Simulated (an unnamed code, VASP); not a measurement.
**One calculation of Sb4Pt, two programs**

The input INCAR:

```
SYSTEM = Sb4Pt
ALGO = Normal
EDIFF = 1E-6
EDIFFG = -0.04
ENCUT = 600
GGA = PE
IBRION = 2
ISIF = 3
ISMEAR = 0
LASPH = .True.
LCHARG = .False.
LREAL = .False.
LWAVE = .False.
NELM = 80
NSW = 90
PREC = Accurate
SIGMA = 0.1
```

The input KPOINTS:

```
k-points
0
Gamma
  4 4 4
  0 0 0
```

POSCAR

```
Sb4Pt
1.0
   -3.4011933900      3.4011933900      3.4011933900
    3.4011933900     -3.4011933900      3.4011933900
    3.4011933900      3.4011933900     -3.4011933900
Sb Pt
4 1
Direct
    0.5000000000      0.5000000000      0.5000000000
    0.0000000000      0.0000000000      0.5000000000
    0.0000000000      0.5000000000      0.0000000000
    0.5000000000      0.0000000000      0.0000000000
    0.0000000000      0.0000000000      0.0000000000
```

Input for the unnamed code:

```yaml
crystal:
  lattice:
    - [-3.40119339, 3.40119339, 3.40119339]
    - [3.40119339, -3.40119339, 3.40119339]
    - [3.40119339, 3.40119339, -3.40119339]
  atoms:
    - { symbol: Sb, position: [0.5, 0.5, 0.5] }
    - { symbol: Sb, position: [0.0, 0.0, 0.5] }
    - { symbol: Sb, position: [0.0, 0.5, 0.0] }
    - { symbol: Sb, position: [0.5, 0.0, 0.0] }
    - { symbol: Pt, position: [0.0, 0.0, 0.0] }
basis:
  ecutwfc: 420
kpoints:
  mp_grid: { grid: [4, 4, 4] }
hamiltonian:
  xc: pbe
scf:
  occupations: { method: gaussian, width: 0.1 }
  lower_state_search: "off"
output:
  forces: true
  stress: true
  eigenvalues: true
relax:
  adjacent_minimum: "off"
  f_tol: 0.04
  max_steps: 70
  cell: { stress_tol: 0.4 }
```

Alike in both runs: task relaxation of cell and atoms; functional PBE; k mesh 4 × 4 × 4; occupations gaussian, width 0.1 eV; no spin polarisation.

```csv
,VASP,unnamed code
version,VASP 6.6.1,unnamed code
potentials or method,"VASP PAW PBE potentials, release 64 (Sb, Pt)","scalar-relativistic, plane waves, PAW"
plane-wave cutoff (eV),600,420
valence electrons in the cell,30,78
```

|  | VASP | unnamed code | unnamed code less VASP |
| --- | --- | --- | --- |
| gap on the k mesh at the Fermi level, each at its own relaxed structure (eV) | none | none | - |
| relaxed volume (Å³/atom) | 28.20 | 28.27 | +0.067 |
| relaxed cell length with the largest relative difference (Å) | 5.679 | 5.683 | +0.0045 |
| energy change over the relaxation (meV/atom) | -68 | -65 | +2.9 |

A gap of «none» marks a metal or a gap that the smearing closes. The two sets of potentials don't hold the same shells in valence.

The runs have no spin-orbit coupling, so splittings on Pt, Sb are missing.

Time and hardware:

- unnamed code: 19 s of wall time on 1 thread of an Arm Neoverse V1, started by `dft run input.yaml --threads 1 --pin off --max-ram 2048MiB --backend cpu --events-out ev --progress --plain --runs-dir out`.

Each time is that of a single run on a host shared with other jobs, which can slow it. The unnamed code's time covers its whole relaxation, of 5 steps. The unnamed code was a development build. These times show the scale of the cost.
